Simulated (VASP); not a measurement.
# Pd: surface energy

Pd, slab, 12 atoms in the cell. PBE; PAW potentials Pd (PBE set).

Crystal: Pd, Fm-3m; Vacuum (Å): 12; k-point spacing in the plane (1/Å): 0.25; Face: (1 1 0); Atomic planes: 12; Free planes on each face: all; Starting cell: bulk cell relaxed first with the same functional.

## Input

INCAR.step1:
```
ALGO = Normal
EDIFF = 1E-7
ENCUT = 380
GGA = PE
ISMEAR = 1
KPAR = 4
LASPH = True
LCHARG = False
LREAL = False
LWAVE = False
NELM = 120
PREC = Accurate
SIGMA = 0.1
```

INCAR.step3, as INCAR.step1 but for:
```
+ DIPOL = 0.5 0.5 0.5
+ EDIFFG = -0.005
+ IBRION = 2
+ IDIPOL = 3
+ ISIF = 2
+ LDIPOL = True
+ LVACPOTAV = True
+ LVHAR = True
+ NSW = 80
```

KPOINTS.step1:
```
Automatic mesh
0
Gamma
  10 7 38
  0 0 0
```

KPOINTS.step2:
```
Automatic mesh
0
Gamma
  10 7 1
  0 0 0
```

POSCAR.step1:
```
Pd
1.0
    2.7814356227      0.0000000000      0.0000000000
    0.0000000000      3.9335439804      0.0000000000
    1.3907178113      1.9667719902      1.3907178113
Pd
1
Direct
    0.0000000000      0.0000000000      0.0000000000
```

POSCAR.step2:
```
Pd
1.0
    2.7814356227      0.0000000000      0.0000000000
    0.0000000000      3.9335439804      0.0000000000
    0.0000000000      0.0000000000     27.2978959230
Pd
12
Direct
    0.2500000000      0.2500000000      0.2197971601
    0.7500000000      0.7500000000      0.2707431310
    0.2500000000      0.2500000000      0.3216891018
    0.7500000000      0.7500000000      0.3726350727
    0.2500000000      0.2500000000      0.4235810436
    0.7500000000      0.7500000000      0.4745270145
    0.2500000000      0.2500000000      0.5254729855
    0.7500000000      0.7500000000      0.5764189564
    0.2500000000      0.2500000000      0.6273649273
    0.7500000000      0.7500000000      0.6783108982
    0.2500000000      0.2500000000      0.7292568690
    0.7500000000      0.7500000000      0.7802028399
```

Commands (each step's output is kept before the next begins):
```
cat potpaw_PBE.64/Pd/POTCAR > POTCAR
cp INCAR.step1 INCAR
cp KPOINTS.step1 KPOINTS
cp POSCAR.step1 POSCAR
mpirun -np 4 vasp_std > vasp.out
rm WAVECAR CHG
cp KPOINTS.step2 KPOINTS
cp POSCAR.step2 POSCAR
mpirun -np 4 vasp_std > vasp.out
rm WAVECAR CHG
cp INCAR.step3 INCAR
mpirun -np 4 vasp_std > vasp.out
```

## Result

- Surface energy (J/m²): 1.60
- Surface energy, atoms not relaxed (J/m²): 1.63
- Work function, upper and lower face (eV): 4.85, 4.85

Work function: 4.85 eV on both faces.

Spacings from the top against the bulk: -8.4 %, +3.9 %, -0.0 %.

VASP 6.6.1 took 1220 s on 4 cores (Intel Xeon Platinum 8488C (Sapphire Rapids)), a shared host.
